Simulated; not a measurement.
A relaxation computed with an electronic-structure code, from input to last step.

```yaml
crystal:
  lattice:
    - [0.0, 3.6215596413, 3.6215596413]
    - [3.6215596413, 0.0, 3.6215596413]
    - [3.6215596413, 3.6215596413, 0.0]
  atoms:
    - { symbol: Hf, position: [0.0, 0.0, 0.0] }
    - { symbol: Ti, position: [0.5, 0.5, 0.5] }
    - { symbol: H, position: [0.24318, 0.24318, 0.75682] }
    - { symbol: H, position: [0.75682, 0.75682, 0.24318] }
    - { symbol: H, position: [0.75682, 0.24318, 0.24318] }
    - { symbol: H, position: [0.24318, 0.75682, 0.75682] }
    - { symbol: H, position: [0.24318, 0.75682, 0.24318] }
    - { symbol: H, position: [0.75682, 0.24318, 0.75682] }
basis:
  ecutwfc: 420
kpoints:
  mp_grid: { grid: [4, 4, 4] }
hamiltonian:
  xc: pbe
scf:
  occupations: { method: gaussian, width: 0.1 }
  lower_state_search: "off"
output:
  forces: true
  stress: true
  eigenvalues: true
relax:
  adjacent_minimum: "off"
  f_tol: 0.04
  max_steps: 70
  cell: { stress_tol: 0.4 }
```

```bash
dft run input.yaml --threads 1 --pin off --max-ram 2560MiB --backend cpu --events-out ev --progress --plain --runs-dir out
```

All numbers below come from DFT PBE, scalar-relativistic, plane waves, PAW.

Of 5 frames 5 are shown, positions in Å and forces in eV/Å; the SCF threshold varies from step to step. Steps run on the plane waves of an earlier cell, with a Pulay correction in the pressure. The basis is chosen afresh for the last frame, the zero of the energies, and at times for earlier ones too; energy and pressure step there, also at an unchanged geometry.

```xyz
8
Lattice="0.0000 3.6216 3.6216 3.6216 0.0000 3.6216 3.6216 3.6216 0.0000" Properties=species:S:1:pos:R:3:forces:R:3 pbc="T T T" step=1 free_energy_over_end_meV_per_atom=97.06 pressure_GPa=7.32
Hf    0.0000    0.0000    0.0000    0.0000    0.0000    0.0000
Ti    3.6216    3.6216    3.6216    0.0000    0.0000    0.0000
H     3.6216    3.6216    1.7614    0.0000    0.0000    2.1832
H     3.6216    3.6216    5.4817    0.0000    0.0000   -2.1832
H     1.7614    3.6216    3.6216    2.1832    0.0000    0.0000
H     5.4817    3.6216    3.6216   -2.1832    0.0000    0.0000
H     3.6216    1.7614    3.6216    0.0000    2.1832    0.0000
H     3.6216    5.4817    3.6216    0.0000   -2.1832    0.0000
8
Lattice="0.0000 3.7283 3.7283 3.7283 0.0000 3.7283 3.7283 3.7283 0.0000" Properties=species:S:1:pos:R:3:forces:R:3 pbc="T T T" step=2 free_energy_over_end_meV_per_atom=47.27 pressure_GPa=-1.17
Hf    0.0000    0.0000    0.0000    0.0000    0.0000    0.0000
Ti    3.7283    3.7283    3.7283    0.0000    0.0000    0.0000
H     3.7283    3.7283    2.0031    0.0000    0.0000   -1.4130
H     3.7283    3.7283    5.4535    0.0000    0.0000    1.4130
H     2.0031    3.7283    3.7283   -1.4130    0.0000    0.0000
H     5.4535    3.7283    3.7283    1.4130    0.0000    0.0000
H     3.7283    2.0031    3.7283    0.0000   -1.4130    0.0000
H     3.7283    5.4535    3.7283    0.0000    1.4130    0.0000
8
Lattice="0.0000 3.7165 3.7165 3.7165 0.0000 3.7165 3.7165 3.7165 0.0000" Properties=species:S:1:pos:R:3:forces:R:3 pbc="T T T" step=3 free_energy_over_end_meV_per_atom=1.68 pressure_GPa=-0.72
Hf    0.0000    0.0000    0.0000    0.0000    0.0000    0.0000
Ti    3.7165    3.7165    3.7165    0.0000    0.0000    0.0000
H     3.7165    3.7165    1.9204    0.0000    0.0000   -0.1409
H     3.7165    3.7165    5.5126    0.0000    0.0000    0.1409
H     1.9204    3.7165    3.7165   -0.1409    0.0000    0.0000
H     5.5126    3.7165    3.7165    0.1409    0.0000    0.0000
H     3.7165    1.9204    3.7165    0.0000   -0.1409    0.0000
H     3.7165    5.5126    3.7165    0.0000    0.1409    0.0000
8
Lattice="0.0000 3.7042 3.7042 3.7042 0.0000 3.7042 3.7042 3.7042 0.0000" Properties=species:S:1:pos:R:3:forces:R:3 pbc="T T T" step=4 free_energy_over_end_meV_per_atom=0.86 pressure_GPa=-0.07
Hf    0.0000    0.0000    0.0000    0.0000    0.0000    0.0000
Ti    3.7042    3.7042    3.7042    0.0000    0.0000    0.0000
H     3.7042    3.7042    1.9054    0.0000    0.0000    0.0161
H     3.7042    3.7042    5.5030    0.0000    0.0000   -0.0161
H     1.9054    3.7042    3.7042    0.0161    0.0000    0.0000
H     5.5030    3.7042    3.7042   -0.0161    0.0000    0.0000
H     3.7042    1.9054    3.7042    0.0000    0.0161    0.0000
H     3.7042    5.5030    3.7042    0.0000   -0.0161    0.0000
8
Lattice="0.0000 3.7042 3.7042 3.7042 0.0000 3.7042 3.7042 3.7042 0.0000" Properties=species:S:1:pos:R:3:forces:R:3 pbc="T T T" step=5 free_energy_over_end_meV_per_atom=0.00 pressure_GPa=0.00
Hf    0.0000    0.0000    0.0000    0.0000    0.0000    0.0000
Ti    3.7042    3.7042    3.7042    0.0000    0.0000    0.0000
H     3.7042    3.7042    1.9054    0.0000    0.0000    0.0172
H     3.7042    3.7042    5.5030    0.0000    0.0000   -0.0172
H     1.9054    3.7042    3.7042    0.0172    0.0000    0.0000
H     5.5030    3.7042    3.7042   -0.0172    0.0000    0.0000
H     3.7042    1.9054    3.7042    0.0000    0.0172    0.0000
H     3.7042    5.5030    3.7042    0.0000   -0.0172    0.0000
```

The start puts this composition into another compound's structure type, which needn't suit it. At the end the space group is Fm-3m (tolerance 0.05 Å).

Time: 11 s on 1 thread of Arm Neoverse V1, on a shared host, peak memory 0.37 GiB.

The k mesh is coarse. Spin–orbit coupling is left out, which can shift energies with elements as heavy as these. Spin polarisation was left out, and a magnetic state may lie lower.